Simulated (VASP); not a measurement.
# Lu (Pm-3m) in VASP: single point with PBE

Aim: the single point of Lu with PBE.

Program: VASP 6.6.1. These are calculated values, not measurements. Logs are shortened: lines on timing, memory, paths and dates and some standing lists are left out, and cuts for length are marked.

## 1. Starting point

Symmetry: Pm-3m, No. 221, cubic system. Conventional cell: a = 3.203 Å, b = 3.203 Å, c = 3.203 Å, α = 90.00°, β = 90.00°, γ = 90.00°. Lu (site symmetry m-3m) is surrounded by 6 Lu at 3.20 Å.

This isn't the form of Lu at room conditions, which is hcp.

## 2. Single point, PBE

Input file INCAR:

```
SYSTEM = Lu
PREC = Accurate
ENCUT = 520
EDIFF = 1E-6
ISMEAR = -1
SIGMA = 0.03
LREAL = .False.
LASPH = .True.
NELM = 60
ALGO = Normal
ISIF = 2
LWAVE = .False.
LCHARG = .False.
GGA = PE
NBANDS = 18
```

Input file KPOINTS:

```
Automatic mesh
0
Gamma
  13 13 13
  0 0 0
```

Input file POSCAR:

```
Lu
1.0
    3.2028314127      0.0000000000      0.0000000000
    0.0000000000      3.2028314127      0.0000000000
    0.0000000000      0.0000000000      3.2028314127
Lu
1
Direct
    0.0000000000      0.0000000000      0.0000000000
```

Potentials or basis: VASP PAW PBE potentials, release 64 (Lu).

Launch:

```sh
$ cat potpaw_PBE.64/Lu/POTCAR > POTCAR
$ mpirun -np 1 vasp_std > vasp.out
```

OUTCAR:

```text
SYSTEM = Lu
   PREC = Accurate
   ENCUT = 520
   EDIFF = 1E-6
   ISMEAR = -1
   LREAL = .False.
   LASPH = .True.
   NELM = 60
   ISIF = 2
   GGA = PE

 ion  position               nearest neighbor table
   1  0.000  0.000  0.000-

  LATTYP: Found a simple cubic cell.
 ALAT       =     3.2028314127

  Lattice vectors:

 A1 = (   3.2028314127,   0.0000000000,   0.0000000000)
 A2 = (   0.0000000000,   3.2028314127,   0.0000000000)
 A3 = (   0.0000000000,   0.0000000000,   3.2028314127)

Analysis of symmetry for initial positions (statically):
=====================================================================
 Subroutine PRICEL returns:
 Original cell was already a primitive cell.

 Routine SETGRP: Setting up the symmetry group for a
 simple cubic supercell.

 Subroutine GETGRP returns: Found 48 space group operations
 (whereof 48 operations were pure point group operations)
 out of a pool of 48 trial point group operations.

The static configuration has the point symmetry O_h .

Analysis of symmetry for dynamics (positions and initial velocities):
=====================================================================
 Subroutine PRICEL returns:
 Original cell was already a primitive cell.

 Routine SETGRP: Setting up the symmetry group for a
 simple cubic supercell.

 Subroutine GETGRP returns: Found 48 space group operations
 (whereof 48 operations were pure point group operations)
 out of a pool of 48 trial point group operations.

The dynamic configuration has the point symmetry O_h .

 Subroutine INISYM returns: Found 48 space group operations
 (whereof 48 operations are pure point group operations),
 and found     1 'primitive' translations

----------------------------------------------------------------------------------------

                                     Primitive cell

  volume of cell :      32.8551

  direct lattice vectors                    reciprocal lattice vectors
     3.202831413  0.000000000  0.000000000     0.312223739  0.000000000  0.000000000
     0.000000000  3.202831413  0.000000000     0.000000000  0.312223739  0.000000000
     0.000000000  0.000000000  3.202831413     0.000000000  0.000000000  0.312223739

  length of vectors
     3.202831413  3.202831413  3.202831413     0.312223739  0.312223739  0.312223739

  position of ions in fractional coordinates (direct lattice)
     0.000000000  0.000000000  0.000000000

  ion indices of the primitive-cell ions
   primitive index   ion index
                 1           1

----------------------------------------------------------------------------------------

 KPOINTS: Automatic mesh

Automatic generation of k-mesh.
 Grid dimensions read from file:
 generate k-points for:   13   13   13

 Generating k-lattice:

  Cartesian coordinates                     Fractional coordinates (reciprocal lattice)
     0.024017211  0.000000000  0.000000000     0.076923077  0.000000000  0.000000000
     0.000000000  0.024017211  0.000000000     0.000000000  0.076923077  0.000000000
     0.000000000  0.000000000  0.024017211     0.000000000  0.000000000  0.076923077

  Length of vectors
     0.024017211  0.024017211  0.024017211

  Shift w.r.t. Gamma in fractional coordinates (k-lattice)
     0.000000000  0.000000000  0.000000000

 Subroutine IBZKPT returns following result:
 ===========================================

 Found     84 irreducible k-points:

 Following reciprocal coordinates:
            Coordinates               Weight
  0.000000  0.000000  0.000000      1.000000
  0.076923  0.000000  0.000000      6.000000
  0.153846  0.000000  0.000000      6.000000
  0.230769  0.000000  0.000000      6.000000
  0.307692  0.000000  0.000000      6.000000
  0.384615  0.000000  0.000000      6.000000
[... 16 lines left out ...]
  0.307692  0.307692  0.000000     12.000000
  0.384615  0.307692  0.000000     24.000000
 [... further k-points ...]
   k-points           NKPTS =     84   k-points in BZ     NKDIM =     84   number of bands    NBANDS=     18
   number of dos      NEDOS =    301   number of ions     NIONS =      1
   total plane-waves  NPLWV =  13824
   dimension x,y,z NGX =    24 NGY =   24 NGZ =   24
   dimension x,y,z NGXF=    48 NGYF=   48 NGZF=   48
   ions per type =               1
   NGX,Y,Z   is equivalent  to a cutoff of  12.46, 12.46, 12.46 a.u.
   NGXF,Y,Z  is equivalent  to a cutoff of  24.91, 24.91, 24.91 a.u.
 SYSTEM =  Lu
   PREC   = accura    normal or accurate (medium, high low for compatibility)
   ISTART =      0    job   : 0-new  1-cont  2-samecut
   ICHARG =      2    charge: 1-file 2-atom 10-const
   ISPIN  =      1    spin polarized calculation?
   LNONCOLLINEAR =      F non collinear calculations
   LSORBIT =      F    spin-orbit coupling
   LASPH  =      T    aspherical Exc in radial PAW
   ENCUT  =  520.0 eV  38.22 Ry    6.18 a.u.   5.96  5.96  5.96*2*pi/ulx,y,z
   NELM   =     60;   NELMIN=  2; NELMDL= -5     # of ELM steps
   EDIFF  = 0.1E-05   stopping-criterion for ELM
   LREAL  =      F    real-space projection
   EDIFFG = 0.1E-04   stopping-criterion for IOM
   NSW    =      0    number of steps for IOM
   IBRION =     -1    ionic relax: 0-MD 1-quasi-New 2-CG
   NFREE  =      0    steps in history (QN), initial steepest desc. (CG)
   ISIF   =      2    stress and relaxation
   ISYM   =      2    0-nonsym 1-usesym 2-fastsym
   POTIM  = 0.5000    time-step for ionic-motion
   TEBEG  =    0.0;   TEEND  =   0.0 temperature during run
   PSTRESS=    0.0 pullay stress
   NELECT =      25.0000    total number of electrons
   NUPDOWN=      -1.0000    fix difference up-down
   EMIN   =  10.00;   EMAX   =-10.00  energy-range for DOS
   EFERMI =   0.00;   METHOD = LEGACY
   ISMEAR =    -1;   SIGMA  =   0.03  broadening in eV -4-tet -1-fermi 0-gaus
   EFERMI_NEDOS =   21; number of points for ismear=-14 and -15
   IALGO  =     38    algorithm
   IMIX   =      4    mixing-type and parameters
     AMIX     =   0.40;   BMIX     =  1.00
     AMIX_MAG =   1.60;   BMIX_MAG =  1.00
  volume/ion in A,a.u.               =      32.86       221.72
  Fermi-wavevector in a.u.,A,eV,Ry     =   1.494585  2.824357 30.392500  2.233786
  Thomas-Fermi vector in A             =   2.606839
   LORBIT       =      0    0 simple, 1 ext, 2 COOP (PROOUT), +10 PAW based schemes
   GGA     = PE    functional components
   LHFCALC =     F    Hartree Fock is set to
   AEXX    =    0.0000 exact exchange contribution
   IVDW    =     0    specifies the selected vdW correction
   LEPSILON=     F    determine dielectric tensor
   LRPA    =     F    only Hartree local field effects (RPA)
 non-spin polarized calculation
  energy-cutoff  :      520.00
  volume of cell :       32.86
 maximum number of plane-waves:       906
 NGX is ok and might be reduce to    24
   NGX = 11   NGY = 11   NGZ = 11

 number of electron      25.0000005 magnetization

 Free energy of the ion-electron system (eV)
  ---------------------------------------------------
  ext. energy  EPLUGINS =         0.00000000
  ---------------------------------------------------
  free energy    TOTEN  =        -3.66820493 eV

  energy without entropy =       -3.66158248  energy(sigma->0) =       -3.66489371

 E-fermi :   1.7387     XC(G=0): -10.0552

 val. band max:        1.7268077447   @ k =   0.1538   0.0769   0.0000
 cond. band min:       1.7512472118   @ k =   0.3846   0.0000   0.0000
 fundamental gap:      0.0244394671
 Fermi energy:         1.7387399297

 k-point     1 :       0.0000    0.0000    0.0000
  band No.  band energies     occupation
      1     -54.9916      2.00000
      2     -25.3996      2.00000
      3     -25.3996      2.00000
      4     -25.3996      2.00000
      5      -3.9110      2.00000
      6      -3.7031      2.00000
[... 10 lines left out ...]
     17       7.7338      0.00000
     18      12.2414      0.00000

 k-point     2 :       0.0769    0.0000    0.0000
  band No.  band energies     occupation
      1     -54.9900      2.00000
      2     -25.4314      2.00000
      3     -25.3970      2.00000
      4     -25.3970      2.00000
      5      -3.7918      2.00000
      6      -3.7052      2.00000
[... 10 lines left out ...]
     17       7.7501      0.00000
     18      11.5586      0.00000

 k-point     3 :       0.1538    0.0000    0.0000
  band No.  band energies     occupation
      1     -54.9858      2.00000
      2     -25.5185      2.00000
      3     -25.3897      2.00000
      4     -25.3897      2.00000
      5      -3.7107      2.00000
      6      -3.6987      2.00000
[... 10 lines left out ...]
     17       7.7957      0.00000
     18      10.3804      0.00000

 k-point     4 :       0.2308    0.0000    0.0000
  band No.  band energies     occupation
      1     -54.9799      2.00000
      2     -25.6389      2.00000
      3     -25.3793      2.00000
      4     -25.3793      2.00000
      5      -3.7185      2.00000
      6      -3.7171      2.00000
[... 10 lines left out ...]
     17       7.8611      0.00000
     18       9.4282      0.00000

 k-point     5 :       0.3077    0.0000    0.0000
  band No.  band energies     occupation
      1     -54.9736      2.00000
      2     -25.7639      2.00000
      3     -25.3683      2.00000
      4     -25.3683      2.00000
      5      -3.7359      2.00000
      6      -3.7264      2.00000
[... 10 lines left out ...]
     17       7.9319      0.00000
     18       9.0252      0.00000

 k-point     6 :       0.3846    0.0000    0.0000
  band No.  band energies     occupation
      1     -54.9683      2.00000
      2     -25.8655      2.00000
      3     -25.3592      2.00000
      4     -25.3592      2.00000
      5      -3.7504      2.00000
      6      -3.7329      2.00000
[... 307 lines left out ...]
 k-point    21 :       0.3846    0.2308    0.0000
  band No.  band energies     occupation
      1     -54.9568      2.00000
      2     -25.8369      2.00000
      3     -25.5894      2.00000
      4     -25.3397      2.00000
      5      -3.7437      2.00000
      6      -3.7142      2.00000
[... 10 lines left out ...]
     17       6.6824      0.00000
     18       9.8052      0.00000

 k-point    22 :       0.4615    0.2308    0.0000
  band No.  band energies     occupation
      1     -54.9539      2.00000
      2     -25.8924      2.00000
      3     -25.5832      2.00000
      4     -25.3346      2.00000
      5      -3.7508      2.00000
      6      -3.7166      2.00000
[... 10 lines left out ...]
     17       6.7319      0.00000
     18       9.8139      0.00000

 k-point    23 :       0.3077    0.3077    0.0000
  band No.  band energies     occupation
      1     -54.9558      2.00000
      2     -25.7284      2.00000
      3     -25.7163      2.00000
      4     -25.3380      2.00000
      5      -3.7304      2.00000
      6      -3.7281      2.00000
[... 10 lines left out ...]
     17       6.1699      0.00000
     18      10.2723      0.00000

 k-point    24 :       0.3846    0.3077    0.0000
  band No.  band energies     occupation
      1     -54.9506      2.00000
      2     -25.8214      2.00000
      3     -25.7100      2.00000
      4     -25.3291      2.00000
      5      -3.7415      2.00000
      6      -3.7280      2.00000
[... 10 lines left out ...]
     17       6.1460      0.00000
     18       9.9145      0.00000

 [... further k-points ...]

------------------------ aborting loop because EDIFF is reached ----------------------------------------

  FORCE on cell =-STRESS in cart. coord.  units (eV):
  Direction    XX          YY          ZZ          XY          YZ          ZX
  --------------------------------------------------------------------------------------
  -------------------------------------------------------------------------------------
  Total        0.0249964      0.0249964      0.0249964      0.0000000      0.0000000      0.0000000
  in kB        1.2189522      1.2189522      1.2189522      0.0000000      0.0000000      0.0000000
  external PRESSURE =       1.2189522 kB  Pullay stress =       0.0000000 kB

 VOLUME and BASIS-vectors are now :
 -----------------------------------------------------------------------------
  energy-cutoff  :      520.00
  volume of cell :       32.86
      direct lattice vectors                 reciprocal lattice vectors
     3.202831413  0.000000000  0.000000000     0.312223739  0.000000000  0.000000000
     0.000000000  3.202831413  0.000000000     0.000000000  0.312223739  0.000000000
     0.000000000  0.000000000  3.202831413     0.000000000  0.000000000  0.312223739

 POSITION                                       TOTAL-FORCE (eV/Angst)
 -----------------------------------------------------------------------------------
      0.00000      0.00000      0.00000         0.000000      0.000000      0.000000
 -----------------------------------------------------------------------------------
    total drift:                                0.000000      0.000000      0.000000

  FREE ENERGIE OF THE ION-ELECTRON SYSTEM (eV)
  ---------------------------------------------------
  free  energy   TOTEN  =        -3.6682049289 eV

  energy  without entropy=       -3.6615824820  energy(sigma->0) =       -3.66489371
```

Run time: 17 s. Hardware: 1 thread of Intel Xeon Platinum 8488C (Sapphire Rapids), shared host; peak memory 0.17 GiB.

What came out:

```yaml
Free_energy: -3.6682 eV
Pressure: 0.1 GPa
Band_gap_on_the_k_mesh: none (metal or under the smearing width)
```

Levels at points of the mesh, in eV from the Fermi level:
```
           k point  band 8  band 9  band 10  band 11  band 12  band 13  band 14  band 15  band 16  band 17
(0.00, 0.00, 0.00)   -5.44   -5.41    -5.41    -5.41    -5.38    -0.40    -0.40     6.00     6.00     6.00
```

Spin-orbit coupling is left out, which matters for the levels of Lu.
